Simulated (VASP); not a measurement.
# HfB3 (Pm-3m) in VASP: further runs, part 3 of 3

VASP 6.6.1. The steps go on from the part before.

## 5. Relaxation of cell and atoms, PBE (cell and atoms relaxed tightly for response)

The input, INCAR:

```
SYSTEM = HfB3
  PREC = Accurate
  ENCUT = 600
  EDIFF = 1E-6
  ISMEAR = -1
  SIGMA = 0.15
  LREAL = .False.
  LASPH = .True.
  NELM = 100
  ALGO = Normal
  ISIF = 3
  LWAVE = .False.
  LCHARG = .False.
  GGA = PE
  IBRION = 2
  NSW = 80
  EDIFFG = -0.001
```

The input, KPOINTS:

```
regular mesh
0
Gamma
  12 12 12
  0 0 0
```

The input, POSCAR:

```
HfB3
1.0
    3.3915342434      0.0000000000      0.0000000000
    0.0000000000      3.3915342434      0.0000000000
    0.0000000000      0.0000000000      3.3915342434
Hf B
1 3
Direct
    0.0000000000      0.0000000000      0.0000000000
    0.5000000000      0.5000000000      0.0000000000
    0.5000000000      0.0000000000      0.5000000000
    0.0000000000      0.5000000000      0.5000000000
```

Potentials or basis: VASP PAW PBE potentials, release 64 (Hf_pv, B).

Launch:

```sh
> cat potpaw_PBE.64/Hf_pv/POTCAR potpaw_PBE.64/B/POTCAR > POTCAR
> mpirun -np 1 vasp_std > vasp.out
```

OUTCAR:

```text
SYSTEM = HfB3
   PREC = Accurate
   ENCUT = 600
   EDIFF = 1E-6
   ISMEAR = -1
   LREAL = .False.
   LASPH = .True.
   NELM = 100
   ISIF = 3
   GGA = PE
   IBRION = 2
   NSW = 80
   EDIFFG = -0.001

 ion  position               nearest neighbor table
   1  0.000  0.000  0.000-   2 2.40   3 2.40   4 2.40   3 2.40   4 2.40   2 2.40   4 2.40   4 2.40
                             2 2.40   3 2.40   3 2.40   2 2.40
   2  0.500  0.500  0.000-   1 2.40   1 2.40   1 2.40   1 2.40
   3  0.500  0.000  0.500-   1 2.40   1 2.40   1 2.40   1 2.40
   4  0.000  0.500  0.500-   1 2.40   1 2.40   1 2.40   1 2.40

  LATTYP: Found a simple cubic cell.
 ALAT       =     3.3915342434

  Lattice vectors:

 A1 = (   3.3915342434,   0.0000000000,   0.0000000000)
 A2 = (   0.0000000000,   3.3915342434,   0.0000000000)
 A3 = (   0.0000000000,   0.0000000000,   3.3915342434)
[... 424 lines left out ...]
 fundamental gap:      0.0408654283
 Fermi energy:         7.0837509319

 k-point     1 :       0.0000    0.0000    0.0000
  band No.  band energies     occupation
      1     -22.8208      2.00000
      2     -22.8208      2.00000
      3     -22.8208      2.00000
      4      -6.3541      2.00000
      5       2.1917      2.00000
      6       2.1917      2.00000
      7       3.9279      2.00000
      8       3.9279      2.00000
      9       3.9279      2.00000
     10       9.8854      0.00000
     11       9.8854      0.00000
     12       9.8855      0.00000
     13       9.9468      0.00000
[... 354 lines left out ...]
  band No.  band energies     occupation
      1     -23.0852      2.00000
      2     -23.0208      2.00000
      3     -22.7569      2.00000
      4      -3.1103      2.00000
      5      -1.2329      2.00000
      6       0.4922      2.00000
      7       2.1518      2.00000
      8       3.9771      2.00000
      9       4.9987      2.00000
     10       7.6327      0.05020
     11       8.8979      0.00001
     12       9.1958      0.00000
     13       9.6193      0.00000

 [... further k-points ...]
[... 5 lines left out ...]
  --------------------------------------------------------------------------------------
  -------------------------------------------------------------------------------------
  Total        0.0011991      0.0011991      0.0011991      0.0000000      0.0000000      0.0000000
  in kB        0.0490047      0.0490047      0.0490047      0.0000000      0.0000000      0.0000000
  external PRESSURE =       0.0490047 kB  Pullay stress =       0.0000000 kB
[... 19 lines left out ...]
  FREE ENERGIE OF THE ION-ELECTRON SYSTEM (eV)
  ---------------------------------------------------
  free  energy   TOTEN  =       -28.2664649378 eV

  energy  without entropy=      -28.1635027043  energy(sigma->0) =      -28.21498382

 reached required accuracy - stopping structural energy minimisation
```

Wall time 1.7 min (1 thread of Intel Xeon Platinum 8488C (Sapphire Rapids), shared host); peak memory 0.2 GiB.

What came out:

```yaml
Free_energy: -28.2665 eV
Relaxed_volume: 9.80 Å³/atom
Relaxed_cell: a = 3.397 Å, b = 3.397 Å, c = 3.397 Å, α = 90.00°, β = 90.00°, γ = 90.00°
Space_group_after_relaxing_to_0.05_Å: Pm-3m (No. 221)
Energy_gained_by_relaxing: 0.1 meV/atom
Ionic_steps: 7
Pressure_after_relaxing: 0.0 GPa
Band_gap_on_the_k_mesh: none (metal or under the smearing width)
```

Step by step:
| step | energy change (eV) | largest force (eV/Å) | pressure (GPa) | volume (Å³) |
| --- | --- | --- | --- | --- |
| 1 | 0.0000 | 0.0000 | 0.96 | 39.01 |
| 2 | -0.0002 | 0.0000 | -0.71 | 39.34 |
| 3 | -0.0006 | 0.0000 | 0.03 | 39.20 |
| 4 | -0.0006 | 0.0000 | -0.04 | 39.21 |
| 5 | -0.0006 | 0.0000 | 0.03 | 39.19 |
| 6 | -0.0006 | 0.0000 | 0.03 | 39.20 |
| 7 | -0.0006 | 0.0000 | 0.00 | 39.20 |

Final structure:
```xyz
4
Lattice="3.3971 0.0000 0.0000 0.0000 3.3971 0.0000 0.0000 0.0000 3.3971" Properties=species:S:1:pos:R:3 pbc="T T T"
Hf    0.0000    0.0000    0.0000
B     1.6985    1.6985    0.0000
B     1.6985    0.0000    1.6985
B     0.0000    1.6985    1.6985
```

Levels at points of the mesh, in eV from the Fermi level:
```tsv
k point	band 7	band 8	band 9	band 10	band 11	band 12
(0.00, 0.00, 0.00)	-3.16	-3.16	-3.16	2.80	2.80	2.80
(0.50, 0.00, 0.00)	-4.10	-3.83	-0.73	0.69	0.69	2.60
(0.50, 0.50, 0.00)	-6.92	-2.56	-2.56	0.84	1.15	2.96
(0.50, 0.50, 0.50)	-6.51	-3.75	-3.75	-3.75	5.32	5.35
```

## 6. Single point, PBE

The input, INCAR:

```
SYSTEM = HfB3
  PREC = Accurate
  ENCUT = 520
  EDIFF = 1E-6
  ISMEAR = 0
  SIGMA = 0.1
  LREAL = .False.
  LASPH = .True.
  NELM = 100
  ALGO = Normal
  ISIF = 2
  LWAVE = .False.
  LCHARG = .True.
  GGA = PE
  LELF = .True.
  LVHAR = .True.
  NBANDS = 18
```

The input, KPOINTS:

```
Automatic mesh
0
Gamma
  6 6 6
  0 0 0
```

The input, POSCAR:

```
HfB3
1.0
    3.3893891880      0.0000000000      0.0000000000
    0.0000000000      3.3893891880      0.0000000000
    0.0000000000      0.0000000000      3.3893891880
Hf B
1 3
Direct
    0.0000000000      0.0000000000      0.0000000000
    0.5000000000      0.5000000000      0.0000000000
    0.5000000000      0.0000000000      0.5000000000
    0.0000000000      0.5000000000      0.5000000000
```

Potentials or basis: VASP PAW PBE potentials, release 64 (Hf_pv, B).

Launch:

```sh
> cat potpaw_PBE.64/Hf_pv/POTCAR potpaw_PBE.64/B/POTCAR > POTCAR
> mpirun -np 1 vasp_std > vasp.out
```

Wall time 15 s (1 thread of Intel Xeon Platinum 8488C (Sapphire Rapids), shared host); peak memory 0.16 GiB.

The run converged. Its results:

```yaml
Free_energy: -28.2309 eV
Pressure: 1.0 GPa
Band_gap_on_the_k_mesh: none (metal or under the smearing width)
```

Levels at points of the mesh, in eV from the Fermi level:
```tsv
k point	band 6	band 7	band 8	band 9	band 10	band 11	band 12	band 13
(0.00, 0.00, 0.00)	-4.84	-3.10	-3.10	-3.10	2.90	2.90	2.90	2.94
(0.50, 0.00, 0.00)	-4.06	-4.06	-3.78	-0.63	0.77	0.77	2.70	2.92
(0.50, 0.50, 0.00)	-6.86	-6.86	-2.51	-2.51	0.90	1.22	3.06	3.06
(0.50, 0.50, 0.50)	-7.40	-6.49	-3.68	-3.68	-3.68	5.46	5.48	5.48
```

The run has no spin-orbit coupling, so splittings on Hf are missing.

## 7. Overview

```tsv
task	cell	k mesh	cutoff (eV)	smearing	gap on the mesh (eV)	pressure (GPa)	relaxed volume (Å³/atom)
single point	Pm-3m, 9.75 Å³/atom	12 × 12 × 12	520	gaussian 0.1 eV	none	0.9	-
relaxation of cell and atoms	relaxed	12 × 12 × 12	600	gaussian 0.1 eV	none	0.0	9.80
single point	cell and atoms relaxed tightly for response	12 × 12 × 12	520	fermi-dirac 0.15 eV	none	0.9	-
relaxation of cell and atoms	relaxed from: cell and atoms relaxed tightly for response	12 × 12 × 12	600	fermi-dirac 0.15 eV	none	0.0	9.80
single point	Pm-3m, 9.73 Å³/atom	6 × 6 × 6	520	gaussian 0.1 eV	none	1.0	-
```

Alike in all rows: level PBE; potentials or basis VASP PAW PBE potentials, release 64 (Hf_pv, B); no spin polarisation.

Absolute energies hang on the potentials; compare differences alone.
